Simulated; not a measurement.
Method: DFT PBE, scalar-relativistic, plane waves, PAW. All cells share a 420 eV cutoff and Γ-centred k meshes spaced at most about 0.3 Å⁻¹ (about 0.25 or finer for metals, 2π included). Spin is collinear in cells that carry moments; the others ran without spin or lost their moments.

Temperature and zero-point effects are left out.

Question: Order these relaxed structures of CaTiV₂Cl by energy, lowest first, with the energy over the lowest of them.
A.
(no moments)
```
CELL_PARAMETERS angstrom
3.23508 0.00000 0.00000
0.00000 3.23508 0.00000
0.00000 0.00000 9.28404
ATOMIC_POSITIONS crystal
Ca 0.50000 0.50000 0.79356
Ti 0.00000 0.00000 0.32691
V 0.00000 0.00000 0.04715
V 0.50000 0.50000 0.16241
Cl 0.00000 0.00000 0.60582
```

B.
(parallel moments up to 0.9 μB)
```
CELL_PARAMETERS angstrom
3.63694 0.00000 0.00000
0.00000 3.63694 0.00000
0.00000 0.00000 7.30750
ATOMIC_POSITIONS crystal
Ca 0.50000 0.50000 0.00000
Ti 0.50000 0.50000 0.50000
V 0.00000 0.00000 0.65597
V 0.00000 0.00000 0.34403
Cl 0.00000 0.00000 0.00000
```

C.
(no moments)
```
CELL_PARAMETERS angstrom
3.24117 0.00000 0.00000
-1.62058 2.80693 0.00000
0.00000 0.00000 10.53799
ATOMIC_POSITIONS crystal
Ca 0.33333 0.66667 0.78324
Ti 0.66667 0.33333 0.35504
V 0.66667 0.33333 0.02753
V 0.33333 0.66667 0.17890
Cl 0.66667 0.33333 0.59113
```

D.
(parallel moments up to 0.6 μB)
```
CELL_PARAMETERS angstrom
3.75895 0.00000 0.00000
0.00000 3.75895 0.00000
0.00000 0.00000 8.30842
ATOMIC_POSITIONS crystal
Ca 0.00000 0.00000 0.00000
V 0.00000 0.00000 0.39120
V 0.00000 0.00000 0.60880
Ti 0.50000 0.50000 0.50000
Cl 0.50000 0.50000 0.00000
```

Answer: A (0 meV/atom), B (204 meV/atom), C (242 meV/atom), D (380 meV/atom). Forms: A P4mm; B P4/mmm; C P3m1; D P4/mmm. Counting Ca, Ti or V atoms around Cl (for each partner element, those within 1.25 times its shortest distance or 1.15 times the sum of covalent radii, where it is the nearest in units of that sum or under 1.3): A has Cl 5; B has Cl 6; C has Cl 4; D has Cl 4. All come from invented guesses.

A magnetic state wasn't ruled out in cells without spin, among them P3m1. No Hubbard U is applied to the 3d shell of V. The magnetic state reached may not be the lowest. Cells relaxed within their symmetry can be saddle points. Some candidate types were left out of the draw beforehand, so a known form may be missing.
